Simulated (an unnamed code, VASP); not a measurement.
**One calculation of ZrS2, two programs**

```
CELL_PARAMETERS angstrom
4.31815 0.00000 0.00000
-2.15908 3.70261 0.00000
0.00000 0.00000 3.60900
ATOMIC_POSITIONS crystal
Zr 0.66667 0.33333 0.50000
S 0.00000 0.00000 0.50000
S 0.33333 0.66667 0.00000
```

Change from the starting cell: strain = 0.01.

Alike in both runs: task single point; functional PBE; k mesh 7 × 7 × 7; occupations fermi-dirac, width 0.05 eV; no spin polarisation.

|  | VASP | unnamed code |
| --- | --- | --- |
| version | VASP 6.6.1 | unnamed code |
| potentials or method | VASP PAW PBE potentials, release 64 (Zr_sv, S) | unnamed-code PAW |
| plane-wave cutoff (eV) | 520 | 420 |
| valence electrons in the cell | 24 | 24 |

The unnamed code gave:

```
gap on the k mesh at the Fermi level (eV)       : 0.15
least direct gap on the mesh (eV)               : 0.17
pressure (GPa)                                  : -1.3
largest component of the traceless stress (GPa) : 1.27
rms of the force components (eV/Å)              : 0.060
```

Problem. What did VASP give for the same quantities?

Solution. gap on the k mesh at the Fermi level (eV): 0.15; least direct gap on the mesh (eV): 0.17; pressure (GPa): -1.4; largest component of the traceless stress (GPa): 1.27; rms of the force components (eV/Å): 0.060.

Atom by atom the forces differ by 0.000 eV/Å (rms over components). With one functional, cell and mesh, what is left measures potentials, basis and numerics.

Caveats: an odd mesh through Γ misses points on the zone boundary, where band edges often lie (VASP); odd divisions of the mesh miss points on the zone boundary, where band edges often lie, so the gap on the mesh can be too wide (unnamed code).

Run times:

|  | VASP | unnamed code |
| --- | --- | --- |
| wall time | not given | 7.3 s |
| run on | 1 core | 2 threads |
| processor | Intel Xeon Platinum 8375C (Ice Lake) | Arm Neoverse N1 |
| launch command | `mpirun -np 1 vasp_std > vasp.out` | `dft run input.yaml --threads 2 --pin off --max-ram 5632MiB --backend cpu --events-out ev --progress --plain --runs-dir out` |

Each time is that of a single run on a host shared with other jobs, which can slow it. A time includes anything else that the run computed. The unnamed code was a development build.
